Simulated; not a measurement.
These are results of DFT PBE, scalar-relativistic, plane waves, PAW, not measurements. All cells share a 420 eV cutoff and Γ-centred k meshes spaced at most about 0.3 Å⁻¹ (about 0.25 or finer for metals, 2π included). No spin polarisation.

Temperature and zero-point effects are left out.

**Question.** Which of these relaxed structures of Ge3Te2O is the lowest in energy?
A.

```
CELL_PARAMETERS angstrom
3.29661 0.00000 0.00000
0.00000 3.29661 0.00000
0.00000 0.00000 11.90450
ATOMIC_POSITIONS crystal
Ge 0.50000 0.00000 0.42833
Ge 0.00000 0.50000 0.57167
Ge 0.00000 0.00000 0.00000
Te 0.50000 0.00000 0.73555
Te 0.00000 0.50000 0.26445
O 0.50000 0.50000 0.00000
```

B.

```
CELL_PARAMETERS angstrom
5.19077 0.00000 0.00000
-2.59539 4.49534 0.00000
0.00000 0.00000 5.85312
ATOMIC_POSITIONS crystal
Ge 0.50000 0.00000 0.50000
Ge 0.50000 0.50000 0.50000
Ge 0.00000 0.50000 0.50000
Te 0.33333 0.66667 0.00000
Te 0.66667 0.33333 0.00000
O 0.00000 0.00000 0.00000
```

C.

```
CELL_PARAMETERS angstrom
2.25774 1.30351 9.88182
-2.25774 1.30351 9.88182
0.00000 -2.60701 9.88182
ATOMIC_POSITIONS crystal
Ge 0.00000 0.00000 0.00000
Ge 0.43855 0.43855 0.43855
Ge 0.56145 0.56145 0.56145
Te 0.72192 0.72192 0.72192
Te 0.27808 0.27808 0.27808
O 0.50000 0.50000 0.50000
```

D.

```
CELL_PARAMETERS angstrom
4.02981 -4.59342 0.00000
4.02981 4.59342 0.00000
0.00000 0.00000 4.29257
ATOMIC_POSITIONS crystal
Ge 0.30501 0.69499 0.00000
Ge 0.69499 0.30501 0.00000
Ge 0.00000 0.00000 0.50000
Te 0.00000 0.50000 0.50000
Te 0.50000 0.00000 0.50000
O 0.50000 0.50000 0.00000
```

**Answer.** C. The next of these, D, lies 55 meV/atom higher. Forms: C R-3m; D Cmmm; A P-4m2; B P6/mmm. Counting Ge or Te atoms around O (for each partner element, those within 1.25 times its shortest distance or 1.15 times the sum of covalent radii, where it is the nearest in units of that sum or under 1.3; the shortest distance is added where it exceeds 1.18 times the sum of covalent radii): C has O 2; D has O 2; A has O 4 from 2.3 Å; B has O 6 from 3.0 Å. B holds Ge–Ge nets (shortest 2.60 Å) and Te–Te nets (shortest 3.00 Å) (bonds between like non-metal atoms; other contacts aren't counted). All come from invented guesses. The lowest form computed isn't among them: it has space group P4/nmm (No. 129), 26.6 Å³/atom and lies 45 meV/atom below the best shown.

No dispersion correction is applied, so the spacing and binding between layers, chains or molecules are poorly described (P-4m2, P6/mmm), and this can change margins and order among such cells. Spin–orbit coupling, which can matter for Te, is left out. Cells relaxed within their symmetry can be saddle points. Some structure types and database cells were kept out of the candidates from the start, so a known form may be missing.
